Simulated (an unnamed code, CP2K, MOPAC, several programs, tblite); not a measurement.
Energy against volume for RbSnCl3 built on the cubic perovskite prototype, at fixed shape and fractional coordinates, computed by several methods (PBE and r2SCAN, where shown, with plane waves in the unnamed code); the cell shown is that of r2SCAN. The symmetry is Pm-3m (No. 221, cubic); conventional cell a = 5.551 Å, 34.20 Å³ an atom. Around Rb lie 12 Cl at 3.92 Å; around Sn lie 6 Cl at 2.78 Å; around Cl lie 2 Sn at 2.78 Å and 4 Rb at 3.92 Å. These are computed values for a spin-unpolarised cell that may be hypothetical; none is a measurement. Energies count from each curve's lowest point; fits are third-order Birch-Murnaghan.

```
Rb Sn Cl
1.0
     5.55075    0.00000    0.00000
     0.00000    5.55075    0.00000
     0.00000    0.00000    5.55075
Rb Sn Cl
1 1 3
Direct
  0.00000 0.00000 0.00000
  0.50000 0.50000 0.50000
  0.50000 0.50000 0.00000
  0.50000 0.00000 0.50000
  0.00000 0.50000 0.50000
```

GFN2-xTB (tblite), on the shape of the cell shown, as a cluster of 40 atoms at the zone centre:
```csv
V (Å³/atom),E (meV/atom)
30.100,68.59
32.152,11.46
34.205,0.00
36.257,2.62
38.309,15.17
```
The points scatter about a smooth fit, so no fit is quoted.

PBE/DZVP (CP2K), on the shape of the cell shown:
```csv
V (Å³/atom),E (meV/atom)
30.100,76.80
32.152,25.99
34.205,2.86
36.257,0.00
38.309,12.06
```
V₀ = 35.55 Å³ an atom and B₀ = 22 GPa.

PM7 (MOPAC), on the shape of the cell shown, as a cluster of 40 atoms at the zone centre:
```tsv
V (Å³/atom)	E (meV/atom)
30.100	0.00
32.152	26.94
34.205	86.39
36.257	165.25
38.309	254.10
```
The lowest point is an end point, so the minimum isn't bracketed.

light PBE (260 eV, its own mesh), on the shape of the cell shown:

| V (Å³/atom) | E (meV/atom) |
| --- | --- |
| 31.468 | 85.78 |
| 32.836 | 44.74 |
| 34.205 | 12.68 |
| 35.573 | 4.27 |
| 36.941 | 0.00 |
| 38.309 | 1.25 |

The points scatter about a smooth fit, as a low cutoff and a light mesh can make them, so no fit is quoted.

r2SCAN, on the shape of its own relaxed cell:
```
V (Å³/atom)  E (meV/atom)
     32.152         11.11
     33.178          2.67
     34.205          0.00
     35.231          2.24
     36.257          8.63
```
V₀ = 34.22 Å³ an atom and B₀ = 25 GPa.

Wall times, where recorded: PBE single point in the unnamed code (6 runs, 5 atoms), 0.45 to 0.61 s each on 2 threads; r2SCAN single point in the unnamed code (5 runs, 5 atoms), 3.6 to 4.4 s each on 2 threads. They ran on Arm Neoverse V2. The hosts were shared with other jobs. The unnamed code was a development build.
